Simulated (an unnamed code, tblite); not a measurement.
Hg₄TeO₃: GFN2-xTB, run from Python

These are simulated results from tblite 0.8.0, not measurements. The cell was built from a prototype and was relaxed with r2SCAN in plane waves (unnamed code). It may be hypothetical. All runs are without spin polarisation.

It is cubic, P-43m (No. 215); a = 5.527 Å in the conventional setting, 21.11 Å³ an atom. O has 4 Hg at 2.30 Å; Hg has 3 O at 2.30 Å and 1 Te at 2.73 Å; Te has 4 Hg at 2.73 Å.

tblite solves periodic systems at the zone centre alone, so the script builds a cluster of 2×2×2 conventional cells (64 atoms), which folds in a coarse mesh of k points.

run.py reads:

```python
import json
from ase import Atoms
from ase.build import make_supercell
from ase.units import Bohr, GPa, Hartree
from tblite.interface import Calculator

atoms = Atoms(['O', 'Hg', 'O', 'Hg', 'O', 'Hg', 'Te', 'Hg'],
              cell=[[5.52714619, 0.0, 0.0], [0.0, 5.52714619, 0.0], [0.0, 0.0, 5.52714619]],
              scaled_positions=[[0.5, 0.0, 0.0], [0.215133625, 0.784866375, 0.784866375], [0.0, 0.5, 0.0], [0.784866375, 0.215133625, 0.784866375], [0.0, 0.0, 0.5], [0.784866375, 0.784866375, 0.215133625], [0.5, 0.5, 0.5], [0.215133625, 0.215133625, 0.215133625]],
              pbc=True)
cluster = make_supercell(atoms, [[2, 0, 0], [0, 2, 0], [0, 0, 2]])
calc = Calculator('GFN2-xTB', cluster.numbers, cluster.positions / Bohr, lattice=cluster.cell[:] / Bohr, periodic=cluster.pbc)
calc.set('temperature', 0.02 / Hartree)
calc.set('max-iter', 150)
res = calc.singlepoint()
levels = res.get('orbital-energies') * Hartree
nv = round(res.get('orbital-occupations').sum() / 2)
cells = len(cluster) // len(atoms)
out = {'energy_per_cell': res.get('energy') * Hartree / cells, 'homo': levels[nv - 1], 'lumo': levels[nv],
       'stress': (-res.get('virial') * Hartree / cluster.get_volume() / GPa).tolist(), 'charges': res.get('charges')[:len(atoms)].tolist(), 'electrons': 2 * nv / cells}
json.dump(out, open('results.json', 'w'))
for key, value in out.items():
    print(key, value)
```

Command: `python run.py`.

What it printed:

```
------------------------------------------------------------
  cycle        total energy    energy error   density error
------------------------------------------------------------
      1     -142.6545174064  -1.4285049E+02   4.1092951E-01
      2     -142.5087310459   1.4578636E-01   3.0556800E-01
      3     -137.1262862798   5.3824448E+00   2.5429828E-01
      4     -141.6196292350  -4.4933430E+00   2.7714187E-01
      5     -147.6620389739  -6.0424097E+00   6.3576149E-02
      6     -146.7674239556   8.9461502E-01   1.1675383E-01
      7     -147.5167659883  -7.4934203E-01   5.5602941E-02
      8     -147.8597932143  -3.4302723E-01   1.5833445E-02
      9     -147.8621104367  -2.3172224E-03   1.5053522E-02
     10     -147.8862392096  -2.4128773E-02   5.2414744E-03
     11     -147.8815443915   4.6948181E-03   7.5786924E-03
     12     -147.8645040245   1.7040367E-02   1.2144190E-02
     13     -147.8882731746  -2.3769150E-02   2.7692076E-03
     14     -147.8889279903  -6.5481565E-04   1.5712469E-03
     15     -147.8888932091   3.4781210E-05   1.4249745E-03
     16     -147.8891942457  -3.0103664E-04   2.0215616E-04
     17     -147.8891951847  -9.3895207E-07   1.7632142E-04
     18     -147.8891956791  -4.9440354E-07   1.5846874E-04
     19     -147.8891946156   1.0634834E-06   1.4951020E-04
     20     -147.8891958482  -1.2325770E-06   1.1113827E-04
     21     -147.8891968726  -1.0244887E-06   5.7919282E-05
     22     -147.8891963642   5.0843801E-07   8.1672479E-05
     23     -147.8891971699  -8.0573864E-07   1.9253783E-05
------------------------------------------------------------

energy_per_cell -503.0337541281525
homo -9.932512702441958
lumo -9.932510490196597
stress [[0.8570582659886702, 3.398232082474119e-06, 3.394357674048489e-06], [3.398232082502813e-06, 0.8570587754012134, 3.396852689006283e-06], [3.3943576741051774e-06, 3.396852688952394e-06, 0.8570587819709148]]
charges [-0.6687547762071842, 0.4975219234439716, -0.6687568571681348, 0.49752192887740465, -0.6687562475519755, 0.4975219197306798, 0.01644621966754818, 0.497493911247002]
electrons 32.0
```

The cycle table is in hartree for the whole cluster, and the lines after it are in eV (the energy for one cell). The printed stress is in GPa and positive in compression, and the pressure is its mean diagonal.

GFN2-xTB gives no gap at the points read. On the same cell, plane-wave PBE (unnamed code, 6×6×6 k points and the special points) gives no gap (an overlap of 0.01 eV at the points read) and r2SCAN no gap at the points read; on shared hosts these took about 48 and 100 core-seconds on the 8-atom cell. Spin-orbit coupling, left out in all these runs, can cut or reorder the gap by tenths of an eV, up to about 1 eV with Pb or Bi.

The same script was run on cells scaled at fixed shape and fractional coordinates:

| volume (Å³/atom) | energy (meV/atom) | pressure (GPa, positive in compression) | gap (eV) |
| --- | --- | --- | --- |
| 18.57 | 51.7 | 6.49 | 0.00 |
| 19.84 | 15.4 | 3.06 | 0.00 |
| 21.11 | 0.0 | 0.86 | 0.00 |
| 22.37 | -0.3 | -0.67 | 0.00 |
| 23.64 | 10.1 | -1.87 | 0.00 |

A Birch-Murnaghan fit puts the minimum at 21.76 Å³/atom, 3.1 % above the given cell, with a bulk modulus of 27.2 GPa at fixed shape.

xTB was fitted mostly to molecules, and a small cluster samples few k points, so gaps, pressures and kinks along a curve can be far from a solid's.

Spin-orbit coupling is left out; in compounds of Pb, Bi, Tl or Hg it can lower a gap by up to about 1 eV, split its edges or invert the bands.
